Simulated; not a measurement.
# What DFT gives for SrTiO3

```
CELL_PARAMETERS angstrom
3.97228 0.00000 3.97228
0.00000 3.97228 0.00000
3.97228 0.00000 -3.97228
ATOMIC_POSITIONS crystal
O 0.25000 0.50000 0.25000
O 0.75000 0.50000 0.75000
O 0.25000 0.50000 0.75000
O 0.75000 0.50000 0.25000
O 0.00000 0.00000 0.50000
O 0.50000 0.00000 0.00000
Ti 0.00000 0.50000 0.50000
Ti 0.50000 0.50000 0.00000
Sr 0.00000 0.00000 0.00000
Sr 0.50000 0.00000 0.50000
```

The numbers come from plane-wave PAW DFT: r2SCAN, collinear spin, 500 eV, 4×6×4 Γ-centred k points, fermi-dirac occupations (width 0.1 eV). Nothing was relaxed.

The state carries no moments; the state need not be the lowest.

(1) What is the formation energy?

(2) What is the character of the valence top and the conduction bottom?

(3) Are the atoms at rest?

(4) Describe some of the short contacts.

(5) Metal or insulator? Give the gap.

Origin: a known structure type with other elements, at an estimated volume, so it need not be a known compound.

Results:

(1) -3.44 eV an atom against the elements' usual phases (free molecules for gases, crystals otherwise, with no correction for O₂ or N₂), so it is bound against them; other compounds may still compete. Relaxing would lower it.

(2) Within 0.7 eV of the edges, the states project mainly on O p (97 %) below the gap and on Ti d (91 %) above it.

(3) The forces vanish by the symmetry of the sites.

(4) O–Ti at 1.99 Å: least valence density 0.65 e/Å³ and ELF 0.20 there. Sr–O at 2.81 Å: least valence density 0.13 e/Å³ and ELF 0.04 there, a closed-shell (ionic or weak) contact. These are pseudo-fields; inside the PAW spheres they differ from the all-electron ones.

(5) The gap is 2.15 eV, indirect or between spins (the least direct gap found is 2.22 eV).

The run behind this (10 atoms in its input) needed 1.8 min (wall time) on 2 threads (processor not recorded). The program was a development build.
